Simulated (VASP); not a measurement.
# AgI (Fm-3m) in VASP: notebook, part 2 of 2

VASP 6.6.1. The steps go on from the part before.

## Step 3: Relaxation of cell and atoms, PBE

This run uses another cell than the first one, of 26.16 Å³/atom, 0.895 times its volume.

File INCAR:

```
PREC = Accurate ; ENCUT = 600
EDIFF = 1E-6 ; ISMEAR = -1
SIGMA = 0.02 ; LREAL = F
LASPH = T ; NELM = 100
ALGO = Normal ; ISIF = 3
LWAVE = F ; LCHARG = F
GGA = PE ; IBRION = 2
NSW = 80 ; EDIFFG = -0.005
```

File KPOINTS:

```
Automatic mesh
0
Gamma
  6 6 6
```

File POSCAR:

```
AgI
1.0
    0.0000000000      2.9685010000      2.9685010000
    2.9685010000      0.0000000000      2.9685010000
    2.9685010000      2.9685010000      0.0000000000
Ag I
1 1
Direct
    0.0000000000      0.0000000000      0.0000000000
    0.5000000000      0.5000000000      0.5000000000
```

Potentials or basis: VASP PAW PBE potentials, release 64 (Ag, I).

Launch:

```sh
$ cat potpaw_PBE.64/Ag/POTCAR potpaw_PBE.64/I/POTCAR > POTCAR
$ mpirun -np 1 vasp_std > vasp.out
```

It took 65 s on 1 thread of Intel Xeon Platinum 8488C (Sapphire Rapids), shared host; peak memory 0.21 GiB.

It converged, with:

- Free energy: -4.5968 eV
- Relaxed volume: 29.18 Å³/atom
- Relaxed cell: a = 4.354 Å, b = 4.354 Å, c = 4.354 Å, α = 60.00°, β = 60.00°, γ = 60.00°
- Space group after relaxing (to 0.05 Å): Fm-3m (No. 225)
- Energy gained by relaxing: 42.5 meV/atom
- Ionic steps: 17
- Pressure after relaxing: 0.0 GPa
- Band gap on the k mesh: 0.72 eV, indirect (least direct gap 2.28 eV)

The path:
```
step  energy change (eV)  largest force (eV/Å)  pressure (GPa)  volume (Å³)
   1              0.0000                0.0000            5.10        52.32
   2             -0.0845                0.0000           -0.32        58.88
   3             -0.0850                0.0000           -0.04        58.30
   4             -0.0850                0.0000            0.08        58.18
   5             -0.0850                0.0000            0.10        58.18
   6             -0.0850                0.0000            0.09        58.19
   7             -0.0850                0.0000            0.08        58.19
   8             -0.0850                0.0000            0.09        58.19
   9             -0.0850                0.0000            0.09        58.19
  10             -0.0850                0.0000            0.09        58.19
  11             -0.0850                0.0000            0.09        58.19
  12             -0.0850                0.0000            0.09        58.19
  13             -0.0850                0.0000            0.08        58.20
  14             -0.0850                0.0000            0.08        58.21
  15             -0.0850                0.0000            0.07        58.23
  16             -0.0850                0.0000            0.04        58.28
  17             -0.0850                0.0000           -0.01        58.36
```

Final structure:
```
Ag I
1.0
     0.00000    3.07874    3.07874
     3.07874    0.00000    3.07874
     3.07874    3.07874    0.00000
Ag I
1 1
Cartesian
  3.0787 0.0000 3.0787
  3.0787 3.0787 3.0787
```

Levels at points of the mesh, in eV from the valence-band top:
```
           k point  band 6  band 7  band 8  band 9  band 10  band 11  band 12  band 13
(0.00, 0.00, 0.00)   -3.09   -1.28   -1.28   -1.28     0.99     8.15     8.15     8.15
(0.50, 0.00, 0.00)   -2.89   -2.56    0.00    0.00     3.42     5.39     5.39     5.87
(0.50, 0.50, 0.00)   -2.81   -2.65   -2.34   -2.34     0.72     5.63     9.23     9.85
```

Caveat: spin-orbit coupling is left out, which moves the levels of the heavy elements.

## Step 4: Single point, r2SCANh

This run uses another cell than the first one, of 28.72 Å³/atom, 0.983 times its volume.

File POSCAR:

```
AgI
1.0
    0.0000000000      3.0625533078      3.0625533078
    3.0625533078      0.0000000000      3.0625533078
    3.0625533078      3.0625533078      0.0000000000
Ag I
1 1
Direct
    0.0000000000      0.0000000000      0.0000000000
    0.5000000000      0.5000000000      0.5000000000
```

File INCAR.step1:

```
  PREC = Accurate
  ENCUT = 520
  EDIFF = 1E-5
  ISMEAR = 0
  SIGMA = 0.01
  LREAL = False
  LASPH = True
  NELM = 100
  ALGO = Normal
  ISIF = 2
  LWAVE = True
  LCHARG = False
  GGA = PE
  NBANDS = 16
```

File INCAR.step2:

```
  PREC = Accurate
  ENCUT = 520
  EDIFF = 1E-7
  ISMEAR = 0
  SIGMA = 0.01
  LREAL = False
  LASPH = True
  NELM = 100
  ALGO = Normal
  ISIF = 2
  LWAVE = False
  LCHARG = False
  METAGGA = R2SCAN
  LHFCALC = True
  AEXX = 0.1
  LMIXTAU = True
  PRECFOCK = Normal
  HFRCUT = -1
  ISTART = 1
  NBANDS = 16
```

KPOINTS is that of step 3.

Potentials or basis: VASP PAW PBE potentials, release 64 (Ag, I).

Launch:

```sh
$ cat potpaw_PBE.64/Ag/POTCAR potpaw_PBE.64/I/POTCAR > POTCAR
$ cp INCAR.step1 INCAR
$ mpirun -np 1 vasp_std > vasp.out
$ cp INCAR.step2 INCAR
$ mpirun -np 1 vasp_std > vasp.out
```

OUTCAR:

```text
PREC = Accurate
   ENCUT = 520
   EDIFF = 1E-7
   ISMEAR = 0
   LREAL = False
   LASPH = True
   NELM = 100
   ISIF = 2
   METAGGA = R2SCAN
   LHFCALC = True
   AEXX = 0.1
   PRECFOCK = Normal
   ISTART = 1

 ion  position               nearest neighbor table
   1  0.000  0.000  0.000-   2 3.06   2 3.06   2 3.06   2 3.06   2 3.06   2 3.06
   2  0.500  0.500  0.500-   1 3.06   1 3.06   1 3.06   1 3.06   1 3.06   1 3.06

[... 491 lines left out ...]
     15      17.6128      0.00000
     16      18.4250      0.00000

------------------------ aborting loop because EDIFF is reached ----------------------------------------

  FORCE on cell =-STRESS in cart. coord.  units (eV):
  Direction    XX          YY          ZZ          XY          YZ          ZX
  --------------------------------------------------------------------------------------
  -------------------------------------------------------------------------------------
  Total        0.0176574      0.0176574      0.0176574     -0.0000000     -0.0000000      0.0000000
  in kB        0.4924446      0.4924446      0.4924446     -0.0000000     -0.0000000      0.0000000
  external PRESSURE =       0.4924446 kB  Pullay stress =       0.0000000 kB

 VOLUME and BASIS-vectors are now :
 -----------------------------------------------------------------------------
  energy-cutoff  :      520.00
  volume of cell :       57.45
      direct lattice vectors                 reciprocal lattice vectors
     0.000000000  3.062553308  3.062553308    -0.163262464  0.163262464  0.163262464
     3.062553308  0.000000000  3.062553308     0.163262464 -0.163262464  0.163262464
     3.062553308  3.062553308  0.000000000     0.163262464  0.163262464 -0.163262464

 POSITION                                       TOTAL-FORCE (eV/Angst)
 -----------------------------------------------------------------------------------
      0.00000      0.00000      0.00000         0.000000     -0.000000      0.000000
      3.06255      3.06255      3.06255        -0.000000      0.000000     -0.000000
 -----------------------------------------------------------------------------------
    total drift:                               -0.000000      0.000000      0.000000

  FREE ENERGIE OF THE ION-ELECTRON SYSTEM (eV)
  ---------------------------------------------------
  free  energy   TOTEN  =       -42.9227884576 eV

  energy  without entropy=      -42.9227884576  energy(sigma->0) =      -42.92278846
```

OUTCAR.step1:

```text
PREC = Accurate
   ENCUT = 520
   EDIFF = 1E-5
   ISMEAR = 0
   LREAL = False
[... 516 lines left out ...]
      0.00000      0.00000      0.00000         0.000000     -0.000000     -0.000000
      3.06255      3.06255      3.06255        -0.000000      0.000000      0.000000
 -----------------------------------------------------------------------------------
    total drift:                                0.000000     -0.000000     -0.000000

  FREE ENERGIE OF THE ION-ELECTRON SYSTEM (eV)
  ---------------------------------------------------
  free  energy   TOTEN  =        -4.5968335035 eV

  energy  without entropy=       -4.5968335035  energy(sigma->0) =       -4.59683350
```

Run time: 79 min. Hardware: 1 thread of Intel Xeon Platinum 8488C (Sapphire Rapids), shared host; peak memory 0.22 GiB.

Results:

```
Free energy            : -42.9228 eV
Pressure               : 0.0 GPa
Band gap on the k mesh : 1.81 eV, indirect (least direct gap 3.60 eV)
```

Caveat: the PAW data sets were made with another functional, which shifts forces and pressure a little; spin-orbit coupling is left out, which moves the levels of the heavy elements. A k mesh can miss the band edges.

## Step 5: The runs side by side

| task | level | cell | cutoff (eV) | smearing | exchange at q = 0 | grid for exact exchange (PRECFOCK) | gap on the mesh (eV) | pressure (GPa) |
| --- | --- | --- | --- | --- | --- | --- | --- | --- |
| single point | PBE | Fm-3m, 29.22 Å³/atom | 520 | fermi-dirac 0.02 eV | - | - | 0.73 | 0.0 |
| relaxation of cell and atoms | PBE | relaxed | 600 | fermi-dirac 0.02 eV | - | - | 0.72 | 0.0 |
| single point | r2SCANh | Fm-3m, 28.72 Å³/atom | 520 | gaussian 0.01 eV | truncated | Normal | 1.81 | 0.0 |

Alike in all rows: potentials or basis VASP PAW PBE potentials, release 64 (Ag, I); no spin polarisation; k mesh 6 × 6 × 6.

Caveats: spin-orbit coupling is left out, which moves the levels of the heavy elements; the PAW data sets were made with another functional, which shifts forces and pressure a little (some runs).

Absolute energies hang on the potentials; compare differences alone.
